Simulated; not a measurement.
SnPd, a known structure type with other elements, at an estimated volume

```
Pd Sn
1.0
     0.00000    4.67380    0.00000
     2.35890   -2.33690   -6.45060
    -6.86895    2.33690    0.00000
Pd Sn
5 5
Direct
  0.00000 0.00000 0.00000
  0.25600 0.24000 0.72800
  0.74400 0.76000 0.27200
  0.10900 0.77200 0.55400
  0.89100 0.22800 0.44600
  0.50000 0.50000 0.50000
  0.15500 0.45700 0.14700
  0.84500 0.54300 0.85300
  0.38200 0.98700 0.22300
  0.61800 0.01300 0.77700
```

Single point with PBE, no spin polarisation. Cutoff 420 eV, PAW datasets, 5×5×5 Γ-centred k mesh, fermi-dirac filling (width 0.1 eV).

- Electronic structure: It is a metal, with about 4.6 states/eV a cell as the mean within 0.25 eV of the Fermi level, mostly Sn p (47 %), Pd d (34 %) and Sn s (14 %).
- Forces: The largest is on Sn9 (and as large on other atoms): 0.95 eV/Å, components (-0.94, 0.00, -0.13). It makes 123° with the line to a nearest neighbour, Pd1 at 2.81 Å.
- Contacts: Pd–Sn at 2.75 Å: least valence density 0.33 e/Å³ and ELF 0.32 there. Pd–Pd at 2.88 Å: least valence density 0.24 e/Å³ and ELF 0.19 there. Sn–Sn at 3.13 Å: least valence density 0.21 e/Å³ and ELF 0.42 there. Both are smooth PAW fields, read partly inside the augmentation spheres.
- Stress: The pressure is -4.0 GPa (compression positive), so with the atoms held at these fractions the cell would first shrink; the forces are large, so a full relaxation may end otherwise. The principal stresses -5.3, -4.5, -2.2 GPa differ, so its shape would change too.

Origin: a known structure type with other elements, at an estimated volume, so it need not be a known compound.

The run behind this (10 atoms in its input) took 99 s (wall time) on one thread of Arm Neoverse V1, with a peak memory of 1.1 GiB. Command: `dft run input.yaml --threads 1 --pin off --max-ram 2560MiB --backend cpu --events-out ev --progress --plain --runs-dir out`. The host was shared, so the time is rough. The program was a development build.
